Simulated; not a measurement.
The calculation used an electronic-structure code, DFT PBE, scalar-relativistic, plane waves, PAW. Settings: cutoff 420 eV, Γ-centred meshes spaced at most about 0.3 Å⁻¹, and about 0.25 Å⁻¹ or finer for metals (2π included), Gaussian smearing. No spin polarisation.

Each guess is relaxed in cell and atoms at zero pressure, on a coarse mesh first where it starts far from rest and then on a converged one. The steps can't lower the symmetry of the start, but it can rise. Energies are static (0 K, no zero-point motion).

Two unrelaxed guesses for Li2GeAs2:

A.

```cif
data_structure
_symmetry_space_group_name_H-M 'P6/mmm'
_symmetry_Int_Tables_number 191
_cell_length_a 3.6018
_cell_length_b 3.6018
_cell_length_c 8.1100
_cell_angle_alpha 90.000
_cell_angle_beta 90.000
_cell_angle_gamma 120.000
_cell_volume 91.11
loop_
_atom_site_label
_atom_site_type_symbol
_atom_site_symmetry_multiplicity
_atom_site_Wyckoff_symbol
_atom_site_fract_x
_atom_site_fract_y
_atom_site_fract_z
_atom_site_occupancy
Li1 Li 2 d 0.33333 0.66667 0.50000 1
Ge1 Ge 1 b 0.00000 0.00000 0.50000 1
As1 As 2 e 0.00000 0.00000 0.87215 1
```

B.

```cif
data_structure
_symmetry_space_group_name_H-M 'I4/mmm'
_symmetry_Int_Tables_number 139
_cell_length_a 4.1607
_cell_length_b 4.1607
_cell_length_c 9.8907
_cell_angle_alpha 90.000
_cell_angle_beta 90.000
_cell_angle_gamma 90.000
_cell_volume 171.22
loop_
_atom_site_label
_atom_site_type_symbol
_atom_site_symmetry_multiplicity
_atom_site_Wyckoff_symbol
_atom_site_fract_x
_atom_site_fract_y
_atom_site_fract_z
_atom_site_occupancy
Li1 Li 4 d 0.00000 0.50000 0.25000 1
Ge1 Ge 2 a 0.00000 0.00000 0.00000 1
As1 As 4 e 0.00000 0.00000 0.37650 1
```

Problem. Do they relax into the same structure? If not, which is lower?

Solution. No. B ends lower, by 0.36 eV/atom. A: P6/mmm at 18.2 Å³/atom → P6/mmm at 28.1 Å³/atom; B: I4/mmm at 17.1 Å³/atom → I4/mmm (ThCr2Si2 type) at 18.4 Å³/atom. Counting As or Ge atoms around Li (for each partner element, those within 1.25 times its shortest distance or 1.15 times the sum of covalent radii, where it is the nearest in units of that sum or under 1.3), the end of A has Li 3 and the end of B has Li 4. The end of A and the end of B both hold As–As pairs. End of A. Conventional cell: a = 4.729 Å, c = 7.264 Å. Li has 3 Ge at 2.73 Å and 3 Li at 2.73 Å; Ge has 2 As at 2.53 Å and 6 Li at 2.73 Å; As is surrounded by 1 As at 2.21 Å and 1 Ge at 2.53 Å. End of B. Conventional cell: a = 4.160 Å, c = 10.620 Å. Around Li lie 4 As at 2.54 Å, 4 Li at 2.94 Å and 4 Ge at 3.37 Å; Ge has 8 As at 3.17 Å and 8 Li at 3.37 Å; As is surrounded by 1 As at 2.39 Å, 4 Li at 2.54 Å and 4 Ge at 3.17 Å.

Ends held by symmetry can be saddle points.
